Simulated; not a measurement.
The elements of this relaxed trial crystal are hidden behind letters.

```
lattice vectors (Å)
   6.7103    0.0000    0.0000
  -3.1899    5.9861    0.0000
  -0.5078   -1.2186   11.5343
fractional positions
X 0.2859 0.6280 0.0633
X 0.7289 0.3800 0.5665
X 0.3851 0.7033 0.4387
X 0.6123 0.2826 0.9312
Z 0.2110 0.7567 0.2564
Z 0.9671 0.2573 0.9727
Z 0.2846 0.8957 0.9260
Z 0.6257 0.5706 0.0855
Z 0.4631 0.3795 0.4063
Z 0.7597 0.0305 0.5177
Z 0.1264 0.6948 0.5901
Z 0.5502 0.4212 0.7456
```

All numbers below come from DFT PBE, scalar-relativistic, plane waves, PAW. Plane waves to 420 eV, a 4×4×2 mesh through Γ for the 12-atom cell and 0.02 eV Gaussian smearing; no spin polarisation.

```
Space group                               : P1 (No. 1)
Conventional cell                         : a = 6.710 Å, b = 6.783 Å, c = 11.610 Å, α = 94.1°, β = 92.5°, γ = 118.1°
Volume per atom                           : 38.61 Å³
Density                                   : 2.63 g/cm³
Formation energy                          : −1.095 eV/atom
Gap on the 4×4×2 mesh of the 12-atom cell : 3.38 eV
```

Energies are uncorrected and count from the elements' standard states at the same level.

Q: X is a d-block element of period 5 and Z is a p-block element of period 3. Which elements are they?

A: X = Cd, Z = Cl, so the formula is CdCl2. Density times volume gives a mean mass of 2.63 × 38.61/1.6605 = 61.2 u per atom, and this set has 61.1 u. Among the elements that the hints allow, noble gases aside, only these give it. Cd on its first site has 4 Cl at 2.49–2.52 Å; Cd on its second site has 4 Cl at 2.50–2.52 Å; around Cl on its first site lie 2 Cd at 2.50 Å; 9 more sites not described.

Kohn–Sham gaps at this level usually fall short of measured ones. This cell was reached by moving the atoms of another relaxed cell at random and relaxing again, last within the group found; it had no such test of its own.

Wall time of the runs with 12 atoms in the input, where recorded: PBE single point, 53 s; PBE cell relaxation (2 runs), 7.1 to 7.5 min each. They ran on one thread of Arm Neoverse V1. Launch command: `dft run input.yaml --threads 1 --pin off --max-ram 2560MiB --backend cpu --events-out ev --progress --plain --runs-dir out`. This isn't a like-for-like benchmark. The hosts were shared with other jobs. The program was a development build.
